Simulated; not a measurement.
Level of theory: DFT, PBE, scalar-relativistic, no spin polarisation; plane waves to 420 eV with PAW datasets, Γ-centred 10×10×10 mesh, 0.05 eV Gaussian smearing. The datasets are the program's generated set soft_2.

A compound XSe has these computed properties.

| Quantity | Value |
| --- | --- |
| Space group | F-43m (No. 216) |
| Conventional cell | a = 6.794 Å, b = 6.794 Å, c = 6.794 Å, α = 90.00°, β = 90.00°, γ = 90.00° |
| Volume | 39.20 Å³/atom |
| Band gap | zero (metallic) |
| Density of states at the Fermi level | 0.83 states/(eV·atom) |
| Bader charges | X 0.67; Se -0.67 e |
| Formation energy from the elements (0 K, uncorrected) | 0.05 eV/atom (unstable against the elements) |
| Bulk modulus (Birch–Murnaghan) | 36 GPa |
| Pressure derivative B0′ | 4.8 |

Sites: X on 4a, Se on 4d.

Which element is X?
A. Pb
B. Tl
C. Bi
D. At

C. X is Bi, so the compound is BiSe.

The start was a prototype's sites filled with these elements. The Crystallography Open Database lists the compound in space group Fm-3m (rock salt), so this is a trial structure.

Spin–orbit coupling, which matters for such heavy elements, is left out. The cell is a metal with an odd number of electrons, and spin polarisation wasn't tried.

Cost: 8 of the runs behind this (PBE single point; inputs of 2 atoms) took 3.5 to 28 s of wall time each (median 4.1 s), on 2 threads of Arm Neoverse V1. Launch command: `dft run input.yaml --threads 2 --pin off --max-ram 2662MiB --backend cpu --events-out ev --progress --plain --runs-dir out`. The hosts were shared, so the times are rough. The program was a development build.
